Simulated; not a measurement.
**Relaxing an invented LuAg₃Te₃ structure**

The calculation used DFT PBE, scalar-relativistic, plane waves, PAW. Cutoff 420 eV, Gaussian smearing, Γ-centred meshes. Cell and atoms relax first on a coarse mesh, the cell is then made exact in the group found at 0.06 to 0.08 Å, and last on a converged mesh; the steps can't lower the symmetry of their start. No spin polarisation.

The guess for LuAg₃Te₃ was made by a generator: random cell by space group and Wyckoff sites (P3m1, No. 156). Its size is a rough estimate.

```cif
data_structure
_symmetry_space_group_name_H-M 'P3m1'
_symmetry_Int_Tables_number 156
_cell_length_a 6.1238
_cell_length_b 6.1238
_cell_length_c 6.3542
_cell_angle_alpha 90.000
_cell_angle_beta 90.000
_cell_angle_gamma 120.000
_cell_volume 206.37
loop_
_atom_site_label
_atom_site_type_symbol
_atom_site_symmetry_multiplicity
_atom_site_Wyckoff_symbol
_atom_site_fract_x
_atom_site_fract_y
_atom_site_fract_z
_atom_site_occupancy
Lu1 Lu 1 a 0.00000 0.00000 0.50062 1
Ag1 Ag 3 d 0.54313 0.45687 0.60783 1
Te1 Te 3 d 0.17287 0.82713 0.72152 1
```

The zero of energy is the elements' standard structures at the same level; no fitted shifts are applied.

Question: Describe the relaxed structure.

Answer: The symmetry goes from P3m1 (No. 156) to P-6m2 (No. 187). The volume per atom shrinks by 9.4 %, from 29.5 to 26.7 Å³. The shortest distance goes from 2.14 Å (Ag–Te) to 2.86 Å (Ag–Ag). The end is written in a standard setting, so origin, axes and order of atoms can differ from the start's. Conventional cell: a = 7.287 Å, c = 4.065 Å. Lu has 6 Te at 3.00 Å; Ag is surrounded by 2 Ag at 2.86 Å and 4 Te at 3.09 Å; around Te lie 2 Lu at 3.00 Å and 4 Ag at 3.09 Å.

```
Lu Ag Te
1.0
     7.28743    0.00000    0.00000
    -3.64371    6.31110    0.00000
     0.00000    0.00000    4.06463
Lu Ag Te
1 3 3
Cartesian
  3.6437 2.1037 0.0000
  -1.4308 5.0335 0.0000
  0.0000 2.5553 0.0000
  1.4308 5.0335 0.0000
  5.5516 1.0022 2.0323
  3.6437 4.3068 2.0323
  1.7358 1.0022 2.0323
```

Question: Give its energy and gap.

Answer:

- Energy over the elements: −0.22 eV/atom
- Gap on the 6×6×8 mesh of the 7-atom cell: 0 eV (a metal)

The last run used Gaussian smearing of 0.10 eV. The end has P3m1 (No. 156) at a tolerance of 0.01 Å; the cell shown is made exact in the group found at 0.05 Å. Spin–orbit coupling, which can matter for Te, is left out. The reference form of Te is held partly by dispersion forces, which this level lacks. Symmetry constrained the relaxation, so the result can be a saddle point. Another cell of the same search, in I4mm, lies 140 meV/atom lower, so this cell isn't the stable form at this level.

Time and hardware: 3 of the runs behind this (PBE cell relaxation; inputs of 7 atoms) took 76 s to 12 min of wall time each, on 1 to 4 threads of Arm Neoverse V1. Launch command of the longest: `dft run input.yaml --threads 1 --pin off --max-ram 2560MiB --backend cpu --events-out ev --progress --plain --runs-dir out`. The hosts were shared, and the program was a development build.
